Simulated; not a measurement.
Computed with DFT PBE, scalar-relativistic, plane waves, PAW. Settings: cutoff 420 eV, Γ-centred meshes spaced at most about 0.3 Å⁻¹, and about 0.25 Å⁻¹ or finer for metals (2π included), Gaussian smearing. No spin polarisation.

All energies are static (0 K, no zero-point motion).

Two relaxed structures of CsSi4Sb2:

A.

```xyz
7
Lattice="-3.6357 3.6357 3.8304 3.6357 -3.6357 3.8304 3.6357 3.6357 -3.8304" Properties=species:S:1:pos:R:3 pbc="T T T"
Cs    0.0000    0.0000    0.0000
Si    0.0000    1.6715    3.8304
Si    1.6715    0.0000    3.8304
Si    1.9642    3.6357    0.0000
Si    3.6357    1.9642    0.0000
Sb    3.6357    0.0000    1.9152
Sb    0.0000    3.6357    1.9152
```

B.

```xyz
7
Lattice="2.6349 -7.5950 0.0000 2.6349 7.5950 0.0000 0.0000 0.0000 4.7401" Properties=species:S:1:pos:R:3 pbc="T T T"
Cs    0.0000    0.0000    0.0000
Si    2.6349    4.6513    2.3701
Si    2.6349    3.7456    0.0000
Si    2.6349   -4.6513    2.3701
Si    2.6349   -3.7456    0.0000
Sb    2.6349   -2.0058    2.3701
Sb    2.6349    2.0058    2.3701
```

Question: Which form is favoured at zero pressure, and by what margin per atom?

Answer: A is lower, by 34 meV/atom. A has space group I4/mmm (No. 139), 28.9 Å³/atom and no gap on its mesh; B has space group Cmmm (No. 65), 27.1 Å³/atom and no gap. Counting Cs or Si atoms around Sb (for each partner element, those within 1.25 times its shortest distance or 1.15 times the sum of covalent radii, where it is the nearest in units of that sum or under 1.3), A has Sb 8 and B has Sb 9. A holds Si–Si units of three or more atoms (shortest 2.36 Å); B holds Si–Si nets (shortest 2.54 Å). The lower one is the more open, so pressure narrows the difference. Even the lower one lies +0.16 eV/atom against the reference forms of the elements (uncorrected), so neither is stable at this level. In A, Cs has 8 Sb at 4.11 Å and 16 Si at 4.13–4.18 Å; around Si lie 2 Si at 2.36 Å, 2 Sb at 2.74 Å, 1 Si at 3.34 Å, 1 Si at 3.93 Å and 4 Cs at 4.13–4.18 Å; Sb has 4 Si at 2.74 Å, 2 Sb at 3.83 Å and 4 Cs at 4.11 Å. In B, Cs is surrounded by 6 Si at 3.78–3.85 Å and 8 Sb at 4.07 Å; Si on its first site has 2 Si at 2.54 Å, 3 Sb at 2.65–2.80 Å, 2 Si at 3.14 Å, 4 Si at 3.63 Å and 2 Cs at 3.78 Å; Sb has 5 Si at 2.65–2.94 Å, 4 Si at 3.99 Å, 1 Sb at 4.01 Å and 4 Cs at 4.07 Å; 1 more site not described. Both come from invented guesses. The lowest form computed isn't among them: it has space group C2/m (No. 12), 28.5 Å³/atom and lies 12 meV/atom below the best shown.

Spin–orbit coupling, which can matter for Sb, is left out. Cells relaxed within their symmetry can be saddle points. Some candidate types were left out of the draw beforehand, so a known form may be missing.
